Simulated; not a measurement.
## ¹⁸¹Ta nuclear quadrupole resonance in Ta2O5 at a changed volume

Cell: a structure deposited in the COD, relaxed with PBE at fixed cell and then changed (volume scaled by 1.04, ions relaxed).

Space group Pccm (No. 49); a = 3.7254, b = 6.2988, c = 7.8966 Å.

```
site  Wyckoff  site symmetry       x       y       z
 Ta1       2b          ..2/m  0.5000  0.5000  0.5000
 Ta3       2a          ..2/m  0.0000  0.0000  0.5000
  O5       4q            ..m  0.9988  0.6784  0.5000
  O9       2h            222  0.5000  0.5000  0.7500
 O11       2d          ..2/m  0.5000  0.0000  0.5000
 O13       2e            222  0.0000  0.0000  0.7500
```

One atom of each set is listed.

The numbers come from a DFT calculation (PBE, plane waves and PAW (field gradients read without the response of the frozen cores, which leaves them typically 4 to 6 % off), scalar-relativistic, 420 eV cutoff, Γ-centred 6×4×3 k-points, Fermi–Dirac smearing 0.02 eV).

¹⁸¹Ta: I = 7/2, Q = 3170 mb (year-2017 value). Static lattice, zero field.

Sites with a gradient: Ta1 (2 atoms; 6 O at 1.97–2.18 Å); Ta3 (2 atoms; 6 O at 1.86–2.03 Å).

Q: The simulated spectrum has lines at 435.4, 580.0, 601.6, 648.1, 746.1, 923.1, 1348 MHz. Sort them into the sets that belong together, and say which site each set most likely comes from.

A: For I = 7/2 and η = 0 the lines are |C_Q|/14 times 1, 2 and 3; η shifts the lowest up most. At large η the states mix, and weaker lines appear at sums of the main ones; lines under 5 % of the strongest are left out. Ta1: 601.6, 746.1, 923.1, 1348 MHz (|C_Q| = 4619 MHz, η = 0.79). Ta3: 435.4, 580.0, 648.1 MHz (|C_Q| = 3305 MHz, η = 0.89).

The sites follow from the calculation. Like point charges on the first shell alone (each adding as 1/d³) would give the same order.

This high-symmetry form of Ta2O5 is unstable when cold, to bending of the straight metal–oxygen–metal chains of this idealised model. The symmetry of the cell holds that distortion back, wholly or in part, and it would change the field gradients, the more the larger the distortion. Without spin–orbit coupling the gradients at and beside Ta can be off by some per cent, at some sites by more. With a gap of 0.2 eV on this mesh, the gradients can still move by some per cent as the k-mesh gets denser.

The run behind this (14 atoms in its input) took 40 s on one thread of Intel Xeon Platinum 8488C (Sapphire Rapids), with a peak memory of 0.63 GiB. The command was `dft run input.yaml --threads 1 --pin off --max-ram 3072MiB --backend cpu --events-out ev --progress --plain --runs-dir out`. The host was shared, and the program was a development build.
